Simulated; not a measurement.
Forms of Al3Sb2P: one energy to predict

Level of theory: DFT PBE, scalar-relativistic, plane waves, PAW. All cells share a 420 eV cutoff and Γ-centred k meshes spaced at most about 0.3 Å⁻¹ (about 0.25 or finer for metals, 2π included). No spin polarisation.

All energies are static (0 K, no zero-point motion). Rows are sorted by volume; energies count from the lowest form computed. Coordination counts P or Sb atoms around Al (for each partner element, those within 1.25 times its shortest distance or 1.15 times the sum of covalent radii, where it is the nearest in units of that sum or under 1.3; a plus sign parts groups by distance over the sum of covalent radii; the shortest distance is added where it exceeds 1.18 times the sum of covalent radii; a slash parts the counts of unlike sites).

```
row    form    source  atoms                  coordination  V (Å³/atom)  gap on mesh (eV)  ΔE (meV/atom)
  1  P4/mmm  invented      6  Al 8 from 2.7 Å/8 from 3.1 Å         20.2                 0              ?
  2    R-3m  invented      6                          Al 2         21.2                 0             97
  3    P3m1  invented      6                      Al 3/3+3         22.1                 0             22
  4    Cmmm  invented      6                      Al 4/4+4         22.2                 0             95
  5  P6/mmm  invented      6                          Al 6         23.0                 0            139
  6    P4mm  invented      6                      Al 2/1+4         23.8                 0              0
  7  P6/mmm  invented      6                          Al 4         26.1                 0            638
```

The cell of row 1:

```yaml
crystal:
  lattice:
    - [3.30201, 0.00000, 0.00000]
    - [0.00000, 3.30201, 0.00000]
    - [0.00000, 0.00000, 11.09629]
  atoms:
    - { symbol: Al, position: [0.50000, 0.50000, 0.12069] }
    - { symbol: Al, position: [0.50000, 0.50000, 0.50000] }
    - { symbol: Al, position: [0.50000, 0.50000, 0.87931] }
    - { symbol: Sb, position: [0.00000, 0.00000, 0.31803] }
    - { symbol: Sb, position: [0.00000, 0.00000, 0.68197] }
    - { symbol: P, position: [0.00000, 0.00000, 0.00000] }
```

**Question.** Estimate the missing energy, and say where the row ranks.

**Answer.** 70 meV/atom, which puts it above row 3 and below row 4. Counting P or Sb atoms around Al, row 1 has Al 8 from 2.7 Å/8 from 3.1 Å and the lowest form (row 6) has Al 2/1+4.

An observed structure of this formula, if there is one, may be missing.

The k mesh leaves some 4 meV/atom of noise in the energy of each metallic cell. Weakly bound directions are ill-defined at this level, which has no dispersion term (P4mm), and this can change margins and order among such cells. Spin–orbit coupling, which can matter for Sb, is left out. The zero gap of P6/mmm at 26.1 Å³/atom may come from the functional, which often closes small gaps. Cells relaxed within their symmetry can be saddle points. Some structure types and database cells were kept out of the candidates from the start, so a known form may be missing.
